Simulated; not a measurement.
The calculation used DFT PBE, scalar-relativistic, plane waves, PAW. Settings: cutoff 420 eV, Γ-centred meshes spaced at most about 0.3 Å⁻¹, and about 0.25 Å⁻¹ or finer for metals (2π included), Gaussian smearing. No spin polarisation.

These are static total energies at zero pressure.

Two relaxed structures of Ge2As3:

A.

```xyz
5
Lattice="3.7487 0.0000 0.0000 0.0000 3.7487 0.0000 0.0000 0.0000 7.2691" Properties=species:S:1:pos:R:3 pbc="T T T"
Ge    0.0000    1.8743    3.6345
Ge    1.8743    0.0000    3.6345
As    1.8743    1.8743    0.0000
As    0.0000    0.0000    5.9089
As    0.0000    0.0000    1.3602
```

B.

```xyz
5
Lattice="1.9183 1.1075 7.9788 -1.9183 1.1075 7.9788 0.0000 -2.2150 7.9788" Properties=species:S:1:pos:R:3 pbc="T T T"
Ge    0.0000    0.0000    9.5183
Ge    0.0000    0.0000   14.4182
As    0.0000    0.0000    0.0000
As    0.0000    0.0000    4.7437
As    0.0000    0.0000   19.1928
```

Task: Which is lower in energy, and by how much?

Result: B is lower, by 280 meV/atom. A has space group P4/mmm (No. 123), 20.4 Å³/atom and no gap on its mesh; B has the tetradymite type, space group R-3m (No. 166), 20.3 Å³/atom and no gap. Counting As atoms around Ge (those within 1.25 times the shortest such distance or 1.15 times the sum of covalent radii, 1.27 where that leaves under three; the shortest distance is added where it exceeds 1.18 times the sum of covalent radii), A has Ge 4 from 2.9 Å and B has Ge 6. Even the lower one lies +0.12 eV/atom against the reference forms of the elements (uncorrected), so neither is stable at this level. Both come from invented guesses. The lowest form computed isn't among them: it has space group P1 (No. 1), 24.5 Å³/atom and lies 31 meV/atom below the best shown.

In P4/mmm, R-3m an odd number of electrons in the primitive cell allows no gap without spin; a larger cell or a magnetic state could open one. Cells relaxed within their symmetry can be saddle points. Some candidate types were left out of the draw beforehand, so a known form may be missing.
